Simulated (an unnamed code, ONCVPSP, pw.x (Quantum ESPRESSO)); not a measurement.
# From atom to crystal: ONCV potential for magnesium

ONCVPSP 4.0.1.1 (patched build) input, shortened (lines: element, Z, core and valence counts, functional; n l f; lmax; l rc ep ncon nbas qcut; lloc lpopt rc5 dvloc0; l nproj debl; icmod fcfact rcfact), PBE, scalar-relativistic:

```
  Mg 12.00    3    1        4      upf
    1    0    2.00
    2    0    2.00
    2    1    6.00
    3    0    2.00
    2
    0    2.60    0.00    3    7    2.80
    1    2.25    0.24    4    9    3.40
    2    2.15    0.04    4    8    4.40
    4    4    1.90    4.00
    0    2    2.60
    1    2    3.00
    2    2    0.90
    0    0.00    0.00
```

Atomic tests: cutoffs needed: 2.8 Ha and 4.3 Ha (the cutoffs (Ha) at which the residual kinetic energy of the hardest occupied pseudo-wave falls to 1 and 0.1 mHa per electron) The cutoffs count occupied waves only; projector 2 of the s channel, the hardest unoccupied one, needs 26 Ha at the loose tolerance.; ghost test: no bound ghost flagged; no localised positive-energy state flagged; configuration tests: 1 of 4 tests not solved or not reliable.

Crystal test: bcc Mg in pw.x 7.5, no spin, 13³ k-points, Fermi–Dirac smearing 0.01 Ry, cutoffs 35/140 Ry. The reference is all-electron LAPW (unnamed code) with the same functional, mesh and smearing; V0 and B0 come from Birch–Murnaghan fits to the pressures at five volumes. Errors are pseudo minus all-electron; Δ is the rms difference of the E(V) curves that follow from these fits, minima aligned, over ±6 % about the mean V0. Mesh and smearing are coarse, so the numbers serve the comparison and aren't converged zero-temperature values; the lattice is a test structure that the element need not adopt.

All-electron: a0 = 3.583 Å (V0 = 22.99 Å³/atom), B0 = 34.7 GPa.

Question: How far does the potential miss the all-electron equation of state?

Answer: mean pressure error (GPa): +0.39; a0 (Å): 3.596; a0 error (%): +0.37; B0 error (%): -3.0; Δ (meV/atom): 1.9. Atomic configuration tests: 1 of 4 tests not solved or not reliable.

```tsv
V (Å³/atom)	P all-electron (GPa)	P pseudo (GPa)
21.727	2.20	2.61
22.298	1.13	1.53
22.870	0.19	0.57
23.442	-0.65	-0.27
24.014	-1.38	-1.02
```

Question: At the middle volume, how do free energy and pressure move when the wave cutoff is lowered (ecutrho kept at four times it)?

Answer:

```tsv
cutoff (Ry)	shift of F (meV/atom)	shift of P (GPa)
16	+2.2	+0.02
21	+1.4	+0.01
28	+0.6	+0.01
```

The run at the middle volume (84 k-points, 11 iterations) took about 3.3 s on one core of a shared host (AMD EPYC 9R45 96-Core Processor, 96 threads, 376 GiB, load 44).
